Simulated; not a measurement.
VO₂ at a changed volume — quadrupolar parameters

The cell is an entry of the Crystallography Open Database (COD), relaxed with PBE at fixed cell and then changed (volume scaled by 0.96, ions relaxed).

```
V O
1.0
     9.26309    0.00000    0.00000
     0.00000    2.89040    0.00000
     0.00000    0.00000    4.82391
V O
4 8
Direct
  0.13683 0.25000 0.09163
  0.86317 0.75000 0.90837
  0.36317 0.75000 0.59163
  0.63683 0.25000 0.40837
  0.76717 0.25000 0.12241
  0.23283 0.75000 0.87759
  0.73283 0.75000 0.62241
  0.26717 0.25000 0.37759
  0.97709 0.25000 0.78777
  0.02291 0.75000 0.21223
  0.52291 0.75000 0.28777
  0.47709 0.25000 0.71223
```

Atom numbers follow the list; atoms alike are taken as one site, whose name carries the number of the first.

Computed with an electronic-structure code: DFT, PBE, plane waves and PAW, scalar-relativistic, collinear spin, 420 eV cutoff, Γ-centred 4×12×8 k-points, Fermi–Dirac smearing 0.05 eV. Start moments as typed (μB): 1 on each V, none on the rest.

Conventions: |V_zz| ≥ |V_yy| ≥ |V_xx|, η = (V_xx − V_yy)/V_zz, C_Q = eQV_zz/h. Directions are in the Cartesian axes of the cell vectors above, for the atom listed; none is given where the gradient is under 0.02 or η is above 0.95.

```json
{"site": "V", "first atom": "1", "first shell": "6 O at 1.83–2.08 Å", "V_zz (10²¹ V/m²)": "2.22", "η": "0.14", "direction of V_zz (x, y, z)": "-0.45 0.00 0.89"}
{"site": "O5", "first atom": "5", "first shell": "3 V at 1.83–1.99 Å", "V_zz (10²¹ V/m²)": "-2.37", "η": "0.20", "direction of V_zz (x, y, z)": "0.71 0.00 0.70"}
{"site": "O9", "first atom": "9", "first shell": "3 V at 1.88–2.08 Å", "V_zz (10²¹ V/m²)": "-0.80", "η": "0.90", "direction of V_zz (x, y, z)": "0.45 0.00 0.89"}
```

At O5 V_zz stands upright on the plane through its three neighbours (within 4°).

The run finds no gap above 0.1 eV (a metal, or nearly one), so the gradients can move by 10 % or more with the k-mesh. Semilocal functionals can leave a metal where correlation in the d or f shell opens a gap in the real compound, and that would change the values at and beside V. All moments are parallel here, as the start or the cell imposes; many such compounds order antiparallel, where fields and spin densities carried over to other atoms largely cancel. The magnetic order is the one that the run reached from its start moments, not necessarily the measured one (the real compound may not order at all).

The relaxation (9 steps) took 4.3 min of wall time (17 min of CPU time) and 1.7 GiB at its peak, on 4 threads of Arm Neoverse V1 (aarch64; 8 cores open to the job, memory cap 8.0 GiB, no GPU), a shared host with a load of 0.3 a core.
